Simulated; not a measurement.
Trial structures of In₂WS₃: starts and ends

Theory: DFT PBE, scalar-relativistic, plane waves, PAW. All cells share a 420 eV cutoff and Γ-centred k meshes spaced at most about 0.3 Å⁻¹ (about 0.25 or finer for metals, 2π included). Collinear spin in cells that started with moments and kept them past the coarse steps, no spin elsewhere.

Each guess was relaxed in cell and atoms at zero pressure, within the symmetry of its start. All energies are static (0 K, no zero-point motion). Coordination counts S atoms around In and W (those within 1.25 times the shortest such distance or 1.15 times the sum of covalent radii; a plus sign parts nearer from farther groups; the shortest distance is added where it is long for a bond; a slash parts the counts of unlike sites).

```
guess      made from  start group  V start (Å³/atom)  end group  V end (Å³/atom)            coordination at the end  gap on mesh (eV)  largest moment (μB)  E over the lowest end (meV/atom)
    1  LaAl2Ag3 type         Cmmm               22.7       Cmmm             26.0                        In 2+4, W 2                 0                  1.1                               205
    2  RbAu3Se2 type        P-3m1               25.9      P-3m1             23.8   In 3 from 2.9 Å, W 12 from 4.2 Å                 0                  2.5                               661
    3   DyB2Ir3 type       P6/mmm               22.3          ?                ?                                  ?                 ?                    ?                                 ?
    4    Zr2P3S type         P4mm               20.1       P4mm             20.3  In 5 from 3.0 Å/8 from 3.4 Å, W 4                 0                    -                                 0
```

Guess 3 as it starts:

```cif
data_structure
_symmetry_space_group_name_H-M 'P6/mmm'
_symmetry_Int_Tables_number 191
_cell_length_a 6.4305
_cell_length_b 6.4305
_cell_length_c 3.7298
_cell_angle_alpha 90.000
_cell_angle_beta 90.000
_cell_angle_gamma 120.000
_cell_volume 133.57
loop_
_atom_site_label
_atom_site_type_symbol
_atom_site_symmetry_multiplicity
_atom_site_Wyckoff_symbol
_atom_site_fract_x
_atom_site_fract_y
_atom_site_fract_z
_atom_site_occupancy
In1 In 2 d 0.66667 0.33333 0.50000 1
W1 W 1 b 0.00000 0.00000 0.50000 1
S1 S 3 f 0.00000 0.50000 0.00000 1
```

Task: Fill in the missing row: what does this guess relax into, and where does it rank?

Result: It ends in space group P6/mmm (No. 191), with a = 7.024 Å, c = 3.421 Å, 24.4 Å³/atom and no gap, with moments up to 3.5 μB. It lies 0.61 eV/atom over the lowest end, above guess 1 and below guess 2. Counting S atoms around In and W, this end has In 6, W 12 from 3.9 Å and the lowest (guess 4) has In 5 from 3.0 Å/8 from 3.4 Å, W 4. The lowest (guess 4) holds S–S nets (shortest 2.33 Å); in this end the shortest S–S distance is 3.42 Å.

```
In W S
1.0
     7.02367    0.00000    0.00000
    -3.51184    6.08268    0.00000
     0.00000    0.00000    3.42110
In W S
2 1 3
Direct
  0.66667 0.33333 0.50000
  0.33333 0.66667 0.50000
  0.00000 0.00000 0.50000
  0.00000 0.50000 0.00000
  0.50000 0.50000 0.00000
  0.50000 0.00000 0.00000
```

Formation energies are uncorrected and refer to the elements' standard structures at the same level.

Task: Is the lowest end bound against the elements?

Result: No: its formation energy is +0.30 eV/atom. It can't be a ground state, since the elements alone are lower.

Spin–orbit coupling, which can matter for W, is left out. A magnetic state wasn't ruled out in cells without spin, among them P4mm. The reference form of S is held partly by dispersion forces, which this level lacks. The magnetic state reached may not be the lowest. Cells relaxed within their symmetry can be saddle points. A lower structure may well exist outside this small set. Some structure types and database cells were kept out of the candidates from the start, so a known form may be missing.

Cost: 4 of the runs behind this (PBE cell relaxation; inputs of 6 atoms) needed 3.3 to 8.6 min of wall time each, on one thread of Intel Xeon Platinum 8259CL (Skylake/Cascade Lake). Launch command: `dft run input.yaml --threads 1 --pin off --max-ram 2560MiB --backend cpu --events-out ev --progress --plain --runs-dir out`. The hosts were shared with other jobs. The program was a development build.
